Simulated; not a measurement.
MgSiO3 in the cubic perovskite structure, relaxed with r2SCAN: 5 runs, each a construction of maximally localised Wannier functions. It is cubic, Pm-3m (No. 221); a = 3.496 Å in the conventional setting, 8.54 Å³ an atom. Mg has 12 O at 2.47 Å; Si has 6 O at 1.75 Å; O has 2 Si at 1.75 Å and 4 Mg at 2.47 Å. Computed, not measured; no magnetism was allowed, and whether the structure is a known phase isn't checked.

```
Mg Si O
1.0
     3.49564    0.00000    0.00000
     0.00000    3.49564    0.00000
     0.00000    0.00000    3.49564
Mg Si O
1 1 3
Direct
  0.00000 0.00000 0.00000
  0.50000 0.50000 0.50000
  0.50000 0.50000 0.00000
  0.50000 0.00000 0.50000
  0.00000 0.50000 0.50000
```

Windows count from the top of the filled bands; a dash means that no such window was set (without an outer window there is no disentanglement).

```csv
functional,SCF mesh,trial orbitals,functions,mesh,window (eV),frozen (eV),Ω total (Å²),Ω invariant (Å²),largest spread (Å²),least projectability,"interpolation miss of the model's filled bands (eV, to the nearest computed level)"
PBE,6×6×6,"O s, O p",12,6×6×6,–,–,7.77,6.33,0.69,0.91,0.006
PBE,6×6×6,"O s, O p",12,4×4×4,–,–,7.60,6.16,0.67,0.91,0.049
PBE,6×6×6,O p,9,6×6×6,–,–,7.95,7.92,0.91,0.75,0.007
r2SCAN,6×6×6,"O s, O p",12,6×6×6,–,–,7.54,6.12,0.66,0.92,0.005
```

**Question.** Estimate from these rows what the further settings give.
```json
{"functional": "r2SCAN", "SCF mesh": "6×6×6", "trial orbitals": "O p", "functions": "9", "mesh": "6×6×6", "window (eV)": "–", "frozen (eV)": "–"}
```

**Answer.**
```json
{"functional": "r2SCAN", "SCF mesh": "6×6×6", "trial orbitals": "O p", "functions": "9", "mesh": "6×6×6", "window (eV)": "–", "frozen (eV)": "–", "Ω total (Å²)": "7.67", "Ω invariant (Å²)": "7.64", "largest spread (Å²)": "0.88", "least projectability": "0.77", "interpolation miss of the model's filled bands (eV, to the nearest computed level)": "0.005"}
```

For O s, O p with PBE the spread goes 7.60 Å² (4×4×4), 7.77 Å² (6×6×6): finite differences on a coarse mesh understate it.

Timing: 5 timed runs behind this (inputs of 5 atoms) took 1.6 to 4.2 s of wall time each (median 2.7 s), on 2 threads of AMD EPYC 7R13 (Zen 3). Launch command: `dft run input.yaml --threads 2 --pin off --max-ram 29491MiB --backend cpu --events-out ev --progress --plain --runs-dir out`. The hosts were shared, and the program was a development build.
